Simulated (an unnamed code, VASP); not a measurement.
## ZrH6: VASP beside the unnamed code

```
Zr H
1.0
     3.36890    0.00000    0.00000
     0.00000    3.36890    0.00000
     0.00000    0.00000    3.36890
Zr H
1 6
Direct
  0.50000 0.50000 0.50000
  0.00000 0.00000 0.34881
  0.00000 0.00000 0.65119
  0.34881 0.00000 0.00000
  0.65119 0.00000 0.00000
  0.00000 0.34881 0.00000
  0.00000 0.65119 0.00000
```

Change from the starting cell: species swapped into the SmB6 type (Pm-3m, No. 221).

Alike in both runs: functional PBE; k mesh 12 × 12 × 12; occupations gaussian, width 0.1 eV; no spin polarisation.

The unnamed code relaxed the structure, and its values are those at the end. VASP's run is a single point on that final structure, the one shown.

|  | VASP | unnamed code |
| --- | --- | --- |
| version | VASP 6.6.1 | unnamed code |
| potentials or method | VASP PAW PBE potentials, release 64 (Zr_sv, H) | scalar-relativistic, plane waves, PAW |
| plane-wave cutoff (eV) | 520 | 420 |
| valence electrons in the cell | 18 | 18 |

```csv
,VASP,unnamed code,unnamed code less VASP
gap on the k mesh at the Fermi level (eV),none,none,-
pressure (GPa),-0.3,0.0,+0.26
```

A gap of «none» marks a metal or a gap that the smearing closes.

Time and hardware:

- unnamed code: 11 s of wall time on 1 thread of an Intel Xeon Platinum 8375C (Ice Lake), started by `dft run input.yaml --threads 1 --pin off --max-ram 2048MiB --backend cpu --events-out ev --progress --plain --runs-dir out`.

Each run was timed once on a host shared with other jobs, which can slow it. The unnamed code's time covers its whole relaxation, of 5 steps. The unnamed code was a development build. These times show the scale of the cost.
